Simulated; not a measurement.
**PbO-type ThN**

Computed with an electronic-structure code (plane waves, PAW, 420 eV cutoff): PBE, scalar-relativistic, no spin polarisation, Γ-centred 8×8×6 mesh, 0.05 eV Gaussian smearing; PAW files: the program's generated set soft_2.

```yaml
crystal:
  lattice:
    - [4.16154, 0.00000, 0.00000]
    - [0.00000, 4.16154, 0.00000]
    - [0.00000, 0.00000, 5.95801]
  atoms:
    - { symbol: Th, position: [0.50000, 0.00000, 0.18399] }
    - { symbol: Th, position: [0.00000, 0.50000, 0.81601] }
    - { symbol: N, position: [0.00000, 0.00000, 0.00000] }
    - { symbol: N, position: [0.50000, 0.50000, 0.00000] }
```

This is a trial structure; measured cells of the compound in the Crystallography Open Database are in space group Fm-3m (rock salt).

The cell above was scaled in volume, and shape and atoms were relaxed at each volume within its symmetry. Energies are counted from the cell above.

The cell is relaxed to zero pressure at this level.

```json
{"V (Å³/atom)": "24.377", "ΔE (meV/atom)": "12.23", "P from the stress (GPa)": "2.79"}
{"V (Å³/atom)": "24.764", "ΔE (meV/atom)": "6.42", "P from the stress (GPa)": "1.98"}
{"V (Å³/atom)": "25.280", "ΔE (meV/atom)": "1.63", "P from the stress (GPa)": "0.96"}
{"V (Å³/atom)": "25.796", "ΔE (meV/atom)": "0.00", "P from the stress (GPa)": "0.00"}
{"V (Å³/atom)": "26.312", "ΔE (meV/atom)": "1.36", "P from the stress (GPa)": "-0.87"}
{"V (Å³/atom)": "26.828", "ΔE (meV/atom)": "5.38", "P from the stress (GPa)": "-1.64"}
{"V (Å³/atom)": "27.601", "ΔE (meV/atom)": "15.70", "P from the stress (GPa)": "-2.64"}
{"V (Å³/atom)": "28.375", "ΔE (meV/atom)": "30.30", "P from the stress (GPa)": "-3.43"}
```

Question: Do the energies and the pressures agree? Compare −ΔE/ΔV between neighbouring points (1 meV/Å³ = 0.1602 GPa) with the mean of their pressures.

Answer: 
```
interval (Å³/atom)  −ΔE/ΔV (GPa)  mean P (GPa)
    24.38 to 24.76           2.4           2.4
    24.76 to 25.28           1.5           1.5
    25.28 to 25.80           0.5           0.5
    25.80 to 26.31          -0.4          -0.4
    26.31 to 26.83          -1.3          -1.3
    26.83 to 27.60          -2.1          -2.1
    27.60 to 28.38          -3.0          -3.0
```
They differ by 0.03 GPa at most.

Question: What do the two routes give for V0, B0 and B0′?

Answer: A third-order Birch–Murnaghan fit of the energies: V0 = 25.80 Å³/atom, B0 = 45 GPa, B0′ = 4.5. A polynomial of P in ln V, with B = −dP/d ln V at P = 0: V0 = 25.80 Å³/atom, B0 = 45 GPa, B0′ = 3.5. B0′ isn't converged to its last digit.

B0·V0 = 44.9 GPa × 25.80 Å³ = 7.24 eV/atom sets the scale: near the minimum ΔE ≈ ½ B0 V0 x², with x = V/V0 − 1, and a pressure of 0.4 GPa squeezes the volume by about 1 %. At the ends of the curve: x = −5.5 % predicts 11.0 meV/atom and the run gives 12.2; x = +10.0 % predicts 36.0 meV/atom and the run gives 30.3. Compression costs more and expansion less than the parabola says, since the crystal stiffens as it shrinks; B0′ measures that.

Spin–orbit coupling, which matters for such heavy elements, is left out. The run is a metal.

Wall times with 4 atoms in the input, where recorded: PBE fixed-volume relaxation (7 runs), 26 to 32 s each; PBE single point, 41 s. They ran on 2 threads of Arm Neoverse V1. Launch command: `dft run input.yaml --threads 2 --pin off --max-ram 3072MiB --backend cpu --events-out ev --progress --plain --runs-dir out`. Each time covers all that its run computed. The hosts were shared, and the program was a development build.
